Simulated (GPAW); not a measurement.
**AlRu: optical spectrum with PBEsol**

The system is AlRu.

```xyz
2
Lattice="2.8507 0.0000 0.0000 0.0000 2.8507 0.0000 0.0000 0.0000 3.8660" Properties=species:S:1:pos:R:3 pbc="T T T"
Al    1.4254    1.4254    1.9330
Ru    0.0000    0.0000    0.0000
```

The cell was built by a generator and needn't be a form met in nature.

- Program: GPAW 26.7.0
- Task: optical spectrum
- Functional: PBEsol
- Potentials or basis: PAW data sets generated in the run's folder for this functional
- Cutoff: 450 eV
- Basis: pw
- k mesh: 8 × 8 × 6
- Occupations: fermi-dirac, width 0.05 eV
- Spin: no spin polarisation
- Eta: 0.1 eV
- Response ecut: 50 eV
- Scissors: 0 eV
- Kernel: RPA
- Maxiter: 150
- Response k mesh: 18 × 18 × 14
- Domega0: 0.05 eV
- Omega2: 10 eV
- Response bands: 30
- Directions: ["x", "z"]
- Intraband: yes

```yaml
Band_gap_on_the_k_mesh: none (metal or under the smearing width)
```

Dielectric function (mean over the directions given):
```csv
energy (eV),real part,imaginary part
0.67,-103.44,73.88
1.54,-18.24,12.68
2.54,-2.09,10.52
3.56,-1.28,7.25
4.44,1.11,5.87
5.38,2.25,9.10
6.39,-1.34,8.76
7.38,-3.19,6.36
8.25,-3.25,4.56
9.27,-2.78,3.10
10.26,-2.40,2.18
11.31,-1.90,1.44
12.19,-1.41,1.02
13.24,-0.97,0.72
14.22,-0.61,0.54
15.26,-0.30,0.55
16.21,-0.19,0.55
17.36,-0.15,0.44
18.58,-0.02,0.37
19.87,0.11,0.31
```

It took 2.6 min on 1 thread of Arm Neoverse V2, with other jobs on the host, peak memory 0.55 GiB.

Caveat: the intraband term hangs on this k mesh; the long-wavelength limit can be off by several per cent where d states take part; independent-particle spectra lack excitons.
